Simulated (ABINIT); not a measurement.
# NbW (Fm-3m) in ABINIT: equation of state

How stiff is NbW in PBE, and what volume does it want? The cell is scaled to several volumes.

Program: ABINIT 10.8.3 (patched build). These are calculated values, not measurements. Logs are shortened: lines on timing, memory, paths and dates and some standing lists are left out, and cuts for length are marked. The log counts tension as positive stress, the text compression.

**1. The crystal as given**

It takes space group Fm-3m (No. 225, cubic). Conventional cell: a = 5.347 Å, b = 5.347 Å, c = 5.347 Å, α = 90.00°, β = 90.00°, γ = 90.00°. Nb (site symmetry m-3m) is surrounded by 6 W at 2.67 Å. W (site symmetry m-3m) has 6 Nb at 2.67 Å as nearest neighbours.

The cell was built by a generator and needn't be a form met in nature.

**2. Equation of state, PBE**

Input file run.abi:

```
# Datasets: one volume each
ndtset 7
getwfk -1
scalecart1 3*0.9795861087
scalecart2 3*0.9864848297
scalecart3 3*0.9932883884
scalecart4 3*1.0000000000
scalecart5 3*1.0066227096
scalecart6 3*1.0131594038
scalecart7 3*1.0196128224

# Pseudopotentials
pp_dirpath "./"
pseudos "Nb.GGA_PBE-JTH.xml, W.GGA_PBE-JTH.xml"

# Structure
acell 7.1442869964 7.1442869964 7.1442869964
rprim
     0.0000000000     0.7071067812     0.7071067812
     0.7071067812     0.0000000000     0.7071067812
     0.7071067812     0.7071067812     0.0000000000
ntypat 2
znucl 41 74
natom 2
typat 1 2
xred
     0.0000000000     0.0000000000     0.0000000000
     0.5000000000     0.5000000000     0.5000000000

# Plane-wave basis
ecut 16.0
pawecutdg 32.0
pawxcdev 0

# k points
kptopt 1
ngkpt 9 9 9
nshiftk 1
shiftk 0.0 0.0 0.0

# Exchange and correlation
ixc 11

# Bands and occupations
nband 18
occopt 3
tsmear 0.05 eV

# SCF cycle
nstep 100
tolvrs 1.0e-9

# Output
iomode 3
prtwf 1
prtden 0
prteig 0
prtebands 0
enunit 2
```

Potentials or basis: JTH PAW PBE v2.0.

The run is started by

```
$ abinit run.abi > log 2>&1
```

run.abo:

```text
.Version 10.8.3 of ABINIT
 DATASET    1 : space group Fm -3 m (#225); Bravais cF (face-center cubic)
================================================================================
 Values of the parameters that define the memory need for DATASET  1.
     intxc =       0    ionmov =       0      iscf =      17    lmnmax =      18
     lnmax =       6     mgfft =      27  mpssoang =       3    mqgrid =    3001
     natom =       2  nloc_mem =       2    nspden =       1   nspinor =       1
    nsppol =       1      nsym =      48    n1xccc =       1    ntypat =       2
    occopt =       3   xclevel =       2
       mpw =         751          nfft =       19683          nkpt =          35
 PAW method is used; the additional fine FFT grid is defined by:
   mgfftf=        36    nfftf =     46656
================================================================================
================================================================================
[... 71 lines left out ...]
 DATASET    7 : space group Fm -3 m (#225); Bravais cF (face-center cubic)
================================================================================
 Values of the parameters that define the memory need for DATASET  7.
     intxc =       0    ionmov =       0      iscf =      17    lmnmax =      18
     lnmax =       6     mgfft =      30  mpssoang =       3    mqgrid =    3001
     natom =       2  nloc_mem =       2    nspden =       1   nspinor =       1
    nsppol =       1      nsym =      48    n1xccc =       1    ntypat =       2
    occopt =       3   xclevel =       2
       mpw =         857          nfft =       27000          nkpt =          35
 PAW method is used; the additional fine FFT grid is defined by:
   mgfftf=        40    nfftf =     64000
================================================================================
================================================================================

--------------------------------------------------------------------------------
------------- Echo of variables that govern the present computation ------------
--------------------------------------------------------------------------------
 -outvars: echo values of preprocessed input variables --------
            acell      7.1442869964E+00  7.1442869964E+00  7.1442869964E+00 Bohr
              amu      9.29063800E+01  1.83850000E+02
             ecut      1.60000000E+01 Hartree
           enunit           2
           getwfk          -1
              ixc          11
           jdtset        1    2    3    4    5    6    7
         kptrlatt        9    0    0      0    9    0      0    0    9
          kptrlen1     6.29859987E+01
          kptrlen2     6.34295767E+01
          kptrlen3     6.38670359E+01
          kptrlen4     6.42985830E+01
          kptrlen5     6.47244138E+01
          kptrlen6     6.51447140E+01
          kptrlen7     6.55596597E+01
            natom           2
            nband          18
           ndtset           7
            ngfft1         27      27      27
            ngfft2         27      27      27
            ngfft3         27      27      27
            ngfft4         27      27      27
            ngfft5         27      27      27
            ngfft6         30      30      30
            ngfft7         30      30      30
          ngfftdg1         36      36      36
          ngfftdg2         36      36      36
          ngfftdg3         40      40      40
          ngfftdg4         40      40      40
          ngfftdg5         40      40      40
          ngfftdg6         40      40      40
          ngfftdg7         40      40      40
             nkpt          35
            nstep         100
             nsym          48
           ntypat           2
           occopt           3
        pawecutdg      3.20000000E+01 Hartree
         pawxcdev           0
           prtden           0
        prtebands           0
           prteig           0
            rprim1     0.0000000000E+00  6.9267198023E-01  6.9267198023E-01
                       6.9267198023E-01  0.0000000000E+00  6.9267198023E-01
                       6.9267198023E-01  6.9267198023E-01  0.0000000000E+00
            rprim2     0.0000000000E+00  6.9755011263E-01  6.9755011263E-01
                       6.9755011263E-01  0.0000000000E+00  6.9755011263E-01
                       6.9755011263E-01  6.9755011263E-01  0.0000000000E+00
            rprim3     0.0000000000E+00  7.0236095512E-01  7.0236095512E-01
                       7.0236095512E-01  0.0000000000E+00  7.0236095512E-01
                       7.0236095512E-01  7.0236095512E-01  0.0000000000E+00
            rprim4     0.0000000000E+00  7.0710678120E-01  7.0710678120E-01
                       7.0710678120E-01  0.0000000000E+00  7.0710678120E-01
                       7.0710678120E-01  7.0710678120E-01  0.0000000000E+00
            rprim5     0.0000000000E+00  7.1178974407E-01  7.1178974407E-01
                       7.1178974407E-01  0.0000000000E+00  7.1178974407E-01
                       7.1178974407E-01  7.1178974407E-01  0.0000000000E+00
            rprim6     0.0000000000E+00  7.1641188486E-01  7.1641188486E-01
                       7.1641188486E-01  0.0000000000E+00  7.1641188486E-01
                       7.1641188486E-01  7.1641188486E-01  0.0000000000E+00
            rprim7     0.0000000000E+00  7.2097514092E-01  7.2097514092E-01
                       7.2097514092E-01  0.0000000000E+00  7.2097514092E-01
                       7.2097514092E-01  7.2097514092E-01  0.0000000000E+00
          spgroup         225
           tolvrs      1.00000000E-09
           tsmear      1.83746611E-03 Hartree
            typat      1  2
           useylm           1
           xangst1     0.0000000000E+00  0.0000000000E+00  0.0000000000E+00
                       2.6187114383E+00  2.6187114383E+00  2.6187114383E+00
           xangst2     0.0000000000E+00  0.0000000000E+00  0.0000000000E+00
                       2.6371536757E+00  2.6371536757E+00  2.6371536757E+00
           xangst3     0.0000000000E+00  0.0000000000E+00  0.0000000000E+00
                       2.6553415173E+00  2.6553415173E+00  2.6553415173E+00
           xangst4     0.0000000000E+00  0.0000000000E+00  0.0000000000E+00
                       2.6732835583E+00  2.6732835583E+00  2.6732835583E+00
           xangst5     0.0000000000E+00  0.0000000000E+00  0.0000000000E+00
                       2.6909879389E+00  2.6909879389E+00  2.6909879389E+00
           xangst6     0.0000000000E+00  0.0000000000E+00  0.0000000000E+00
                       2.7084623761E+00  2.7084623761E+00  2.7084623761E+00
           xangst7     0.0000000000E+00  0.0000000000E+00  0.0000000000E+00
                       2.7257141939E+00  2.7257141939E+00  2.7257141939E+00
            xcart1     0.0000000000E+00  0.0000000000E+00  0.0000000000E+00
                       4.9486474211E+00  4.9486474211E+00  4.9486474211E+00
            xcart2     0.0000000000E+00  0.0000000000E+00  0.0000000000E+00
                       4.9834981990E+00  4.9834981990E+00  4.9834981990E+00
            xcart3     0.0000000000E+00  0.0000000000E+00  0.0000000000E+00
                       5.0178682385E+00  5.0178682385E+00  5.0178682385E+00
            xcart4     0.0000000000E+00  0.0000000000E+00  0.0000000000E+00
                       5.0517737820E+00  5.0517737820E+00  5.0517737820E+00
            xcart5     0.0000000000E+00  0.0000000000E+00  0.0000000000E+00
                       5.0852302127E+00  5.0852302127E+00  5.0852302127E+00
            xcart6     0.0000000000E+00  0.0000000000E+00  0.0000000000E+00
                       5.1182521131E+00  5.1182521131E+00  5.1182521131E+00
            xcart7     0.0000000000E+00  0.0000000000E+00  0.0000000000E+00
                       5.1508533240E+00  5.1508533240E+00  5.1508533240E+00
             xred      0.0000000000E+00  0.0000000000E+00  0.0000000000E+00
                       5.0000000000E-01  5.0000000000E-01  5.0000000000E-01
            znucl       41.00000   74.00000

================================================================================

 chkinp: Checking input parameters for consistency, jdtset=   1.

 chkinp: Checking input parameters for consistency, jdtset=   2.

 chkinp: Checking input parameters for consistency, jdtset=   3.

 chkinp: Checking input parameters for consistency, jdtset=   4.
[... 31 lines left out ...]
 getcut: wavevector=  0.0000  0.0000  0.0000  ngfft=  27  27  27
         ecut(hartree)=     16.000   => boxcut(ratio)=   2.06628

 Fine grid specifications (used for densities):

 getcut: wavevector=  0.0000  0.0000  0.0000  ngfft=  36  36  36
         ecut(hartree)=     32.000   => boxcut(ratio)=   2.02004

--- Pseudopotential description ------------------------------------------------
- pspini: atom type   1  psp file is ./Nb.GGA_PBE-JTH.xml
 Pseudopotential format is: paw10
 basis_size (lnmax)=  6 (lmn_size= 18), orbitals=   0   0   1   1   2   2
 Spheres core radius: rc_sph= 2.22094190
 Shapefunction is BESSEL type: shapef(r,l)=aa(1,l)*jl(q(1,l)*r)+aa(2,l)*jl(q(2,l)*r)
 Radius for shape functions =  1.90969629
 Compensation charge density is not taken into account in XC energy/potential

- pspini: atom type   2  psp file is ./W.GGA_PBE-JTH.xml
 Pseudopotential format is: paw10
 basis_size (lnmax)=  6 (lmn_size= 18), orbitals=   0   0   1   1   2   2
 Spheres core radius: rc_sph= 2.41188978
 Shapefunction is BESSEL type: shapef(r,l)=aa(1,l)*jl(q(1,l)*r)+aa(2,l)*jl(q(2,l)*r)
 Radius for shape functions =  2.10354610
 Compensation charge density is not taken into account in XC energy/potential

   1.69376780E+03                                ecore*ucvol(ha*bohr**3)
--------------------------------------------------------------------------------

================================================================================

--- !BeginCycle
iteration_state: {dtset: 1, }
solver: {iscf: 17, nstep: 100, nline: 4, wfoptalg: 10, }
tolerances: {tolvrs: 1.00E-09, }
...

     iter   Etot(hartree)      deltaE(h)  residm     nres2
 ETOT  1  -124.23040207697    -1.242E+02 6.825E+00 7.980E+00
 ETOT  2  -126.50604458176    -2.276E+00 3.314E-02 1.093E+01
 ETOT  3  -126.47338350520     3.266E-02 2.776E-02 9.659E-01
 ETOT  4  -126.47306917330     3.143E-04 1.597E-02 3.312E-01
 ETOT  5  -126.47241425662     6.549E-04 1.269E-02 5.624E-03
 ETOT  6  -126.47245725051    -4.299E-05 2.505E-03 4.003E-03
 ETOT  7  -126.47244491099     1.234E-05 1.213E-03 1.738E-04
 ETOT  8  -126.47244592186    -1.011E-06 6.311E-04 1.308E-04
 ETOT  9  -126.47244534696     5.749E-07 6.433E-04 1.946E-07
 ETOT 10  -126.47244537737    -3.041E-08 5.393E-04 1.945E-07
 ETOT 11  -126.47244537730     6.595E-11 4.716E-04 3.139E-08
[... 1312 lines left out ...]
 Cartesian components of stress tensor (hartree/bohr^3)
  sigma(1 1)=  2.88880114E-04  sigma(3 2)=  0.00000000E+00
  sigma(2 2)=  2.88880114E-04  sigma(3 1)=  0.00000000E+00
  sigma(3 3)=  2.88880114E-04  sigma(2 1)=  0.00000000E+00

-Cartesian components of stress tensor (GPa)         [Pressure= -8.4991E+00 GPa]
- sigma(1 1)=  8.49914638E+00  sigma(3 2)=  0.00000000E+00
- sigma(2 2)=  8.49914638E+00  sigma(3 1)=  0.00000000E+00
- sigma(3 3)=  8.49914638E+00  sigma(2 1)=  0.00000000E+00

== END DATASET(S) ==============================================================
================================================================================

 -outvars: echo values of variables after computation  --------
            acell      7.1442869964E+00  7.1442869964E+00  7.1442869964E+00 Bohr
           etotal1    -1.2647244538E+02
           etotal2    -1.2647440744E+02
           etotal3    -1.2647562430E+02
           etotal4    -1.2647614349E+02
           etotal5    -1.2647604739E+02
           etotal6    -1.2647540723E+02
           etotal7    -1.2647425771E+02
            fcart1    -0.0000000000E+00 -0.0000000000E+00 -0.0000000000E+00
                      -0.0000000000E+00 -0.0000000000E+00 -0.0000000000E+00
            fcart2    -0.0000000000E+00 -0.0000000000E+00 -0.0000000000E+00
                      -0.0000000000E+00 -0.0000000000E+00 -0.0000000000E+00
            fcart3    -0.0000000000E+00 -0.0000000000E+00 -0.0000000000E+00
                      -0.0000000000E+00 -0.0000000000E+00 -0.0000000000E+00
            fcart4    -0.0000000000E+00 -0.0000000000E+00 -0.0000000000E+00
                      -0.0000000000E+00 -0.0000000000E+00 -0.0000000000E+00
            fcart5    -0.0000000000E+00 -0.0000000000E+00 -0.0000000000E+00
                      -0.0000000000E+00 -0.0000000000E+00 -0.0000000000E+00
            fcart6    -0.0000000000E+00 -0.0000000000E+00 -0.0000000000E+00
                      -0.0000000000E+00 -0.0000000000E+00 -0.0000000000E+00
            fcart7    -0.0000000000E+00 -0.0000000000E+00 -0.0000000000E+00
                      -0.0000000000E+00 -0.0000000000E+00 -0.0000000000E+00
            rprim1     0.0000000000E+00  6.9267198023E-01  6.9267198023E-01
[... 30 lines left out ...]
           strten6     1.9671633619E-04  1.9671633619E-04  1.9671633619E-04
                       0.0000000000E+00  0.0000000000E+00  0.0000000000E+00
           strten7     2.8888011392E-04  2.8888011392E-04  2.8888011392E-04
                       0.0000000000E+00  0.0000000000E+00  0.0000000000E+00
           xangst1     0.0000000000E+00  0.0000000000E+00  0.0000000000E+00
                       2.6187114383E+00  2.6187114383E+00  2.6187114383E+00
           xangst2     0.0000000000E+00  0.0000000000E+00  0.0000000000E+00
                       2.6371536757E+00  2.6371536757E+00  2.6371536757E+00
           xangst3     0.0000000000E+00  0.0000000000E+00  0.0000000000E+00
                       2.6553415173E+00  2.6553415173E+00  2.6553415173E+00
           xangst4     0.0000000000E+00  0.0000000000E+00  0.0000000000E+00
                       2.6732835583E+00  2.6732835583E+00  2.6732835583E+00
           xangst5     0.0000000000E+00  0.0000000000E+00  0.0000000000E+00
                       2.6909879389E+00  2.6909879389E+00  2.6909879389E+00
           xangst6     0.0000000000E+00  0.0000000000E+00  0.0000000000E+00
                       2.7084623761E+00  2.7084623761E+00  2.7084623761E+00
           xangst7     0.0000000000E+00  0.0000000000E+00  0.0000000000E+00
                       2.7257141939E+00  2.7257141939E+00  2.7257141939E+00
             xred      0.0000000000E+00  0.0000000000E+00  0.0000000000E+00
                       5.0000000000E-01  5.0000000000E-01  5.0000000000E-01
 Calculation completed.
```

Run time: 1.7 min. Hardware: 1 thread of Arm Neoverse V2, shared host; peak memory 0.15 GiB.

What came out:

```
Equilibrium volume                      : 19.23 Å³/atom
Bulk modulus                            : 171 GPa
Pressure derivative of the bulk modulus : 4.3
```

Energy against volume, from the lowest point:
```tsv
volume (Å³/atom)	energy (meV/atom)
17.958	50.32
18.340	23.62
18.722	7.06
19.104	0.00
19.487	1.31
19.869	10.02
20.251	25.66
```

Caveat: pressures at fixed basis lie under the slope of the energies. Spin-orbit coupling is left out, which matters for the levels of W.
